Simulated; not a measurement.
SiS2 (CdI2 type) at its r2SCAN+rVV10 geometry, run at 3 levels of theory. No spin polarisation. The prototype was imposed, so other structures may be more stable.

The r2SCAN input:
```yaml
crystal:
  lattice:
    - [3.2811377185, 0.0, 0.0]
    - [-1.6405688592, 2.8415486175, 0.0]
    - [0.0, 0.0, 5.8925371097]
  atoms:
    - { symbol: Si, position: [0.0, 0.0, 0.0] }
    - { symbol: S, position: [0.3333333333, 0.6666666667, 0.2228893851] }
    - { symbol: S, position: [0.6666666667, 0.3333333333, 0.7771106149] }
kpoints:
  mp_grid: { grid: [12, 12, 4] }
  band_path:
    path:
      - [0.0, 0.0, 0.0]
      - [0.5, 0.0, 0.0]
      - [0.3333333333, 0.3333333333, 0.0]
      - [0.0, 0.0, 0.5]
      - [0.5, 0.0, 0.5]
      - [0.3333333333, 0.3333333333, 0.5]
      - [0.0, 0.145833, -0.072917]
      - [0.0, 0.484375, 0.205729]
    npoints: 1
hamiltonian:
  xc: r2scan
scf:
  occupations: { method: fixed }
  n_extra_bands: 4
output:
  forces: true
  stress: true
  eigenvalues: true
```

Main results, then, where recorded, the levels near the gap in eV from the Fermi energy (columns number the bands from 0), one row a point of the path (Γ, M, K, A, L, H, (0, 0.146, -0.073), (0, 0.484, 0.206)):
```
Crystal: 3 atoms, lattice volume = 54.939 Å³
Symmetry: 12 space group operations
Space group: P-3m1 (ITA 164)
```
```
Basis set: ecut = 500 eV, 1359 PW (Γ)
Bands: 12, of which v1, the nominal top of the filled ones, is band 8 counted from 1 (7 counted from 0)
k-points: 69 of 576
Free energy (F): -2452.574969 eV
Fermi energy:    5.771759 eV
--- Forces (eV/Å), atoms counted from 1 ---
  atom   1  Si      0.00000      0.00000      0.00000
  atom   2  S       0.00000      0.00000    -0.05803
  atom   3  S       0.00000      0.00000      0.05803
--- Stress (GPa, compression-positive) ---
        0.729581       0.000000       0.000000
        0.000000       0.729581       0.000000
        0.000000       0.000000       0.782930
  P = ⅓ Tr σ = 0.7474 GPa (7.474 kbar)
```
```tsv
band_4	band_5	band_6	band_7	band_8	band_9	band_10
-0.534	-0.406	-0.406	-0.134	4.458	5.117	5.718
-3.198	-3.024	-1.250	-0.583	1.753	5.518	6.054
-4.894	-4.485	-1.481	-1.481	3.079	8.032	8.032
-0.491	-0.491	-0.430	-0.430	4.897	5.161	5.560
-3.140	-2.278	-1.122	-0.737	1.869	5.655	5.657
-5.185	-4.670	-0.761	-0.761	4.094	6.393	6.393
-1.592	-1.352	-0.207	0.012	4.411	5.999	6.257
-3.174	-2.791	-1.150	-0.637	1.740	5.417	6.114
```

With r2SCAN the valence top lies at k = (0, 0.146, -0.073) and the conduction bottom at k = (0, 0.484, 0.206), 1.73 eV higher; the smallest vertical gap, at M, is 2.34 eV.

Task: Another run on the same cell gave
```
Basis set: ecut = 500 eV, 1359 PW (Γ)
Bands: 12, of which v1, the nominal top of the filled ones, is band 8 counted from 1 (7 counted from 0)
k-points: 24 of 144
hybrid outer 1: dexx = +2.691e-4 eV, tail = 1.83e-7 eV
hybrid outer 2: dexx = +8.205e-10 eV, tail = 4.11e-10 eV, Δε = 1.44e-4 eV, ΔF = 1.01e-4 eV/Å
Free energy (F): -2452.316218 eV
Fermi energy:    5.444191 eV
--- Forces (eV/Å), atoms counted from 1 ---
  atom   1  Si      0.00000      0.00000      0.00000
  atom   2  S       0.00000      0.00000    -0.20186
  atom   3  S       0.00000      0.00000      0.20186
--- Stress (GPa, compression-positive) ---
       -0.037822       0.000000       0.000000
        0.000000      -0.037822       0.000000
        0.000000       0.000000      -0.301128
  P = ⅓ Tr σ = -0.1256 GPa (-1.256 kbar)
```
```tsv
band_4	band_5	band_6	band_7	band_8	band_9	band_10
-0.543	-0.431	-0.431	-0.183	5.053	5.717	6.397
-3.310	-3.171	-1.319	-0.604	2.306	6.137	6.665
-5.086	-4.657	-1.560	-1.560	3.669	8.737	8.737
-0.498	-0.498	-0.456	-0.456	5.513	5.764	6.232
-3.249	-2.392	-1.190	-0.764	2.429	6.258	6.290
-5.392	-4.848	-0.812	-0.812	4.737	7.025	7.025
-1.647	-1.395	-0.257	0.013	5.042	6.618	6.953
-3.285	-2.928	-1.219	-0.660	2.296	6.024	6.742
```
Which level of theory gave it?

Result: It is r2SCANh, judged by the exchange loop and the size of the gap (a near hybrid could fit too), on 6×6×4; the blocks that differ from the first input, but for the band path:
```yaml
kpoints:
  mp_grid: { grid: [6, 6, 4] }
hamiltonian:
  xc: r2scanh
```
The r2SCANh gap is indirect, 2.28 eV (k = (0, 0.146, -0.073) to k = (0, 0.484, 0.206)), below the direct gap of 2.91 eV at M. The mean stress, -0.1 GPa, is small, and the program warns that its thresholds are loose for a hybrid's stress.

Task: In the first input these blocks are replaced (the band path and keys that only write files left aside):
```yaml
kpoints:
  mp_grid: { grid: [6, 6, 4] }
hamiltonian:
  xc: pbe0
```
What comes out?

Result:
```
Basis set: ecut = 420 eV, 1087 PW (Γ)
Bands: 12, of which v1, the nominal top of the filled ones, is band 8 counted from 1 (7 counted from 0)
k-points: 24 of 144
hybrid outer 1: dexx = +9.441e-3 eV, tail = 9.89e-6 eV
hybrid outer 2: dexx = +3.294e-7 eV, tail = 2.48e-9 eV, Δε = 1.74e-3 eV, ΔF = 3.66e-3 eV/Å
Free energy (F): -2443.720557 eV
Fermi energy:    5.063249 eV
--- Forces (eV/Å), atoms counted from 1 ---
  atom   1  Si      0.00000      0.00000      0.00000
  atom   2  S       0.00000      0.00000    -0.30927
  atom   3  S       0.00000      0.00000      0.30927
--- Stress (GPa, compression-positive) ---
       -0.842292       0.000000       0.000000
        0.000000      -0.842292       0.000000
        0.000000       0.000000      -0.547892
  P = ⅓ Tr σ = -0.7442 GPa (-7.442 kbar)
```
```tsv
band_4	band_5	band_6	band_7	band_8	band_9	band_10
-0.536	-0.467	-0.467	-0.257	5.612	6.304	7.188
-3.390	-3.324	-1.395	-0.618	2.951	6.782	7.318
-5.277	-4.803	-1.644	-1.644	4.375	9.483	9.483
-0.493	-0.493	-0.491	-0.491	6.115	6.354	7.020
-3.327	-2.519	-1.264	-0.783	3.075	6.896	6.997
-5.595	-5.002	-0.870	-0.870	5.473	7.704	7.704
-1.689	-1.446	-0.327	0.013	5.751	7.210	7.750
-3.364	-3.071	-1.296	-0.676	2.941	6.662	7.416
```
With PBE0 the valence top lies at k = (0, 0.146, -0.073) and the conduction bottom at k = (0, 0.484, 0.206), 2.93 eV higher; the smallest vertical gap, at M, is 3.57 eV. With the atoms held, the mean pressure is -0.7 GPa (compression positive). (The program warns that its thresholds are loose for a hybrid's stress.)

Small level splittings and stresses of the hybrids carry the error of their coarser meshes.

Totals of different functionals can't be compared.

Cost: 6 timed runs behind this (inputs of 3 atoms) took 2.2 to 58 s of wall time each (median 20 s), on 2 threads of Arm Neoverse V1. Of these: PBE band structure, 2.2 s; r2SCAN single point, 4.5 s; r2SCAN+rVV10 relaxation, 32 s; PBE0 single point, 46 s; r2SCANh single point, 58 s. Launch command: `dft run input.yaml --threads 2 --pin off --max-ram 2211MiB --backend cpu --events-out ev --progress --plain --runs-dir out`. This isn't a like-for-like benchmark. The hosts were shared, so the times are rough. The program was a development build.
